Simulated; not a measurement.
All numbers below come from an electronic-structure code, DFT PBE, scalar-relativistic, plane waves, PAW. Settings: cutoff 420 eV, Γ-centred meshes spaced at most about 0.3 Å⁻¹, and about 0.25 Å⁻¹ or finer for metals (2π included), Gaussian smearing. Spin is collinear in cells that carry moments; the others ran without spin or lost their moments.

All energies are static (0 K, no zero-point motion).

Two relaxed structures of Sc₃Te:

A. (parallel moments up to 0.3 μB)

```yaml
crystal:
  lattice:
    - [0.00000, 3.57164, 3.57164]
    - [3.57164, 0.00000, 3.57164]
    - [3.57164, 3.57164, 0.00000]
  atoms:
    - { symbol: Sc, position: [0.25000, 0.25000, 0.25000] }
    - { symbol: Sc, position: [0.75000, 0.75000, 0.75000] }
    - { symbol: Sc, position: [0.50000, 0.50000, 0.50000] }
    - { symbol: Te, position: [0.00000, 0.00000, 0.00000] }
```

B. (no moments)

```yaml
crystal:
  lattice:
    - [1.83340, 1.05852, 8.92491]
    - [-1.83340, 1.05852, 8.92491]
    - [0.00000, -2.11703, 8.92491]
  atoms:
    - { symbol: Sc, position: [0.57447, 0.57447, 0.57447] }
    - { symbol: Sc, position: [0.75842, 0.75842, 0.75842] }
    - { symbol: Sc, position: [0.33317, 0.33317, 0.33317] }
    - { symbol: Te, position: [0.16673, 0.16673, 0.16673] }
```

Task: Which form is favoured at zero pressure, and by what margin per atom?

Result: B is lower, by 215 meV/atom. A has the BiF3 (D0_3) type, space group Fm-3m (No. 225), 22.8 Å³/atom and no gap on its mesh; B has space group R3m (No. 160), 26.0 Å³/atom and no gap. Counting Sc atoms around Te (those within 1.25 times the shortest such distance or 1.15 times the sum of covalent radii, 1.27 where that leaves under three; a plus sign parts nearer from farther groups), A has Te 8+6 and B has Te 6. Their magnetic states differ too. The lower one is the more open, so pressure narrows the difference. In A, Sc on a site of symmetry -43m is surrounded by 4 Sc at 3.09 Å, 4 Te at 3.09 Å and 6 Sc at 3.57 Å; Sc on a site of symmetry m-3m is surrounded by 8 Sc at 3.09 Å and 6 Te at 3.57 Å; Te is surrounded by 8 Sc at 3.09 Å and 6 Sc at 3.57 Å. In B, Sc on its first site has 3 Te at 2.91 Å, 3 Sc at 3.25 Å and 6 Sc at 3.67 Å; Sc on its second site is surrounded by 3 Te at 2.92 Å, 3 Sc at 3.25 Å and 6 Sc at 3.67 Å; Te has 6 Sc at 2.91–2.92 Å; 1 more site not described. Origin: A, invented; B, invented, then shaken at random and relaxed again. The lowest form computed isn't among them: it has the TiAl3 (D0_22) type, space group I4/mmm (No. 139), 23.0 Å³/atom and lies 46 meV/atom below the best shown.

Spin–orbit coupling, which can matter for Te, is left out. The magnetic state reached may not be the lowest. Cells relaxed within their symmetry can be saddle points. Some candidate types were left out of the draw beforehand, so a known form may be missing.
